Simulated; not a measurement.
**Charge transition levels of In started on a Si site next to In started on a Si site in α-quartz SiO2**

Supercell of 72 atoms (a = 9.902 Å, b = 9.902 Å, c = 10.886 Å, α = 90.00°, β = 90.00°, γ = 120.00°), the single k point (¼, ¼, ¼) without its symmetry partners, the program with PAW and plane waves, without spin–orbit coupling. Each charge state was relaxed with PBEsol; other functionals are single points on PBEsol atoms; where several starts ran, each row takes the lowest. The valence top and gap of the host come from its small cell on a dense mesh, with the band extrema sought between the mesh points, lined up by the mean potential. Energies hold the monopole and alignment terms (assumed dielectric constant 4.5) and put the Fermi level at the host's valence top.

PBEsol (host gap 5.72 eV):

| charge | energy less that of q = 0 (eV) | moment (μB) | nearest atoms to the placed atom or the middle of the vacant sites (Å) |
| --- | --- | --- | --- |
| 0 | 0.000 | 2.0 | O 1.96, O 1.96, O 2.03, O 2.08 |
| −1 | 0.849 | 1.0 | O 1.96, O 1.97, O 2.03, O 2.07 |
| −2 | 3.011 | 0 (no spin) | O 1.99, O 2.00, O 2.01, O 2.03 |

(1) Where do the PBEsol transition levels lie? A level (q/q′) is [E(q′) − E(q)]/(q − q′).

HSE06 (host gap 7.67 eV):

| charge | energy less that of q = −1 (eV) | moment (μB) | nearest atoms to the placed atom or the middle of the vacant sites (Å) |
| --- | --- | --- | --- |
| −1 | 0.000 | 1.0 | O 1.96, O 1.97, O 2.03, O 2.07 |
| −2 | 3.486 | 0 (no spin) | O 1.99, O 2.00, O 2.01, O 2.03 |

(2) Where do the HSE06 transition levels lie? A level (q/q′) is [E(q′) − E(q)]/(q − q′).

(3) By HSE06 the formation energies against the elements at the valence top are 17.48 eV (q = −1), 20.96 eV (q = −2). Which of these states is stable with the Fermi level 1.92 eV above the valence top?

Semilocal functionals tend to spread a hole or an electron that a hybrid traps, and a hybrid on PBEsol atoms lacks the distortion that traps it.

Each state relaxed from few starts and may have missed a lower structure; the structure can change with the charge, also beyond the atoms listed.

The alignment term reaches 0.75 eV here, and the levels are uncertain by a good part of that.

Results:

(1) Among the charges computed, from the valence top: (0/−1) at 0.85 eV; (−1/−2) at 2.16 eV.

(2) Among the charges computed, from the valence top: (−1/−2) at 3.49 eV.

(3) E(q) + q·E_F gives 15.56 eV (q = −1), 17.12 eV (q = −2), so q = −1 (charges beyond the list could lie lower).

The pair behaves as a deep double acceptor: in PBEsol it takes up two electrons at separate levels inside the gap, and HSE06 keeps the second level far from both band edges. Indium brings one valence electron fewer than silicon, so two In on Si sites leave two holes, probably in O 2p orbitals beside the indium. The moments of the neutral and singly negative states fit two and one unpaired electrons. The second electron enters at a higher level because it is repelled by the first. HSE06 places this level further above the valence top, probably in part because exact exchange lowers the O 2p band edge.

The large formation energies are plausible, since strong Si–O bonds give way to weaker In–O bonds and In³⁺ is oversized for a silicon site. At the chosen Fermi level HSE06 favours the singly negative state over the doubly negative one, but says nothing about the neutral pair. Whether the two indium atoms attract each other remains open without the energies of the separate defects.

Wall times, where recorded: PBEsol single point (5 runs), 2.1 to 27 s each on 7 to 8 threads, plus one NVIDIA GB300 GPU for 3 of the runs; PBEsol relaxation (3 runs, 72 atoms), 20 s to 5.4 min each on 7 to 8 threads, plus one NVIDIA GB300 GPU for 2 of the runs; HSE06 single point (7 runs), 3.9 s to 23 min each on 2 to 8 threads, plus one NVIDIA GB300 GPU for 3 of the runs. They ran on 2 to 8 threads of Arm Neoverse V2 (where recorded), plus one NVIDIA GB300 GPU for 8 of the runs. The times give a sense of scale, and aren't a controlled comparison. Some machines were shared with other jobs. The program was a development build.
